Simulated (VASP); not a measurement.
Write the native input for VASP 6.6.1 that does the following.

- Task: relaxation of cell and atoms
- Functional: PBE
- Dispersion: D3(BJ)
- Potentials or basis: VASP PAW PBE potentials, release 64 (Si, Cl)
- Cutoff: 600 eV
- k mesh: 6 × 6 × 8
- Occupations: fermi-dirac, width 0.05 eV
- Spin: no spin polarisation
- Further INCAR settings: ALGO = Fast; EDIFF = 1e-06; IBRION = 2; EDIFFG = -0.01; NSW = 40; ISIF = 3

The structure of SiCl2 lies in POSCAR:

```
SiCl2
1.0
    4.5588200000      0.0000000000      0.0000000000
    0.0000000000      4.5588200000      0.0000000000
    0.0000000000      0.0000000000      3.3217800000
Si Cl
1 2
Direct
    0.0000000000      0.0000000000      0.0000000000
    0.5000000000      0.0000000000      0.2019900000
    0.0000000000      0.5000000000      0.7980100000
```

The cell was built by a generator and needn't be a form met in nature.

These files were run (other wordings do the same):

INCAR

```
PREC = Accurate
ENCUT = 600
EDIFF = 1E-6
ISMEAR = -1
SIGMA = 0.05
LREAL = F
LASPH = T
NELM = 100
ALGO = Fast
ISIF = 3
LWAVE = F
LCHARG = F
GGA = PE
IVDW = 12
IBRION = 2
NSW = 40
EDIFFG = -0.01
```

KPOINTS

```
regular mesh
0
Gamma
  6 6 8
```

Potentials or basis: VASP PAW PBE potentials, release 64 (Si, Cl).

Command:

```console
$ cat potpaw_PBE.64/Si/POTCAR potpaw_PBE.64/Cl/POTCAR > POTCAR
$ mpirun -np 1 vasp_std > vasp.out
```

It gave:

- Relaxed volume: 22.63 Å³/atom
- Relaxed cell: a = 4.586 Å, b = 4.586 Å, c = 3.229 Å, α = 90.00°, β = 90.00°, γ = 90.00°
- Space group after relaxing (to 0.05 Å): P-4m2 (No. 115)
- Energy gained by relaxing: 2.1 meV/atom
- Ionic steps: 16
- Pressure after relaxing: 0.0 GPa
- Band gap on the k mesh: none (metal or under the smearing width)
- Dispersion energy per atom: -0.220 eV

Caveat: pairwise dispersion overbinds metals, which lowers pressure and volume.

It took 2.1 min on 1 thread of Intel(R) Xeon(R) 6975P-C (Granite Rapids) (shared host), peak memory 0.22 GiB.
